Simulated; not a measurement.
A crystal relaxed with r2SCAN in a PAW code has space group R3m:H (No. 160) and a = 3.636 Å, c = 17.888 Å.

```
atom  site       x       y       z
  As    3a  0.6667  0.3333  0.3314
  Xx    3a  0.3333  0.6667  0.1674
   B    3a  0.3333  0.6667  0.0340
   B    3a  0.6667  0.3333  0.2171
```

The r2SCAN gap is indirect, 0.45 eV (Γ to k = (0.435, 0.435, -0.148)), below the direct gap of 0.65 eV at Γ. With HSE06 the valence top lies at Γ and the conduction bottom at k = (0.435, 0.435, -0.148), 0.84 eV higher; the smallest vertical gap, at Γ, is 1.17 eV. Meshes: r2SCAN 8×8×8, HSE06 6×6×6.

Task: Which element is Xx?
A. Sb
B. Bi
C. P
D. N

Result: B. Xx is Bi: BiB₂As, ordered on the zincblende lattice (R3m) with 4 atoms a cell. Around As lie 4 B at 2.04–2.20 Å; around Bi lie 4 B at 2.28–2.39 Å; around B lie 3 As at 2.20 Å and 1 Bi at 2.39 Å; around B lie 1 As at 2.04 Å and 3 Bi at 2.28 Å.

Simulation only: spin-unpolarised, and no claim that this is the phase found in nature.

Spin-orbit coupling is left out; in compounds of Pb, Bi, Tl or Hg it can lower a gap by up to about 1 eV, split its edges or invert the bands.

Where an edge lies off the special points, it is a point of the mesh or the k point where a search put PBE's edge or least direct gap, reused for the other functionals, whose own edges may lie a little apart.

Coordinates of k points refer to the reciprocal vectors of the primitive cell of the runs.

Run times: 6 timed runs behind this (inputs of 4 atoms) took 6.6 s to 3.7 min of wall time each (median 37 s), on 2 threads of Intel Xeon Platinum 8375C (Ice Lake). For example: PBE band structure, 6.6 s; r2SCAN single point, 11 s; PBE relaxation, 33 s; r2SCAN relaxation, 41 s; HSE06 single point, 3.6 min. This isn't a like-for-like benchmark. The hosts were shared with other jobs. The program was a development build.
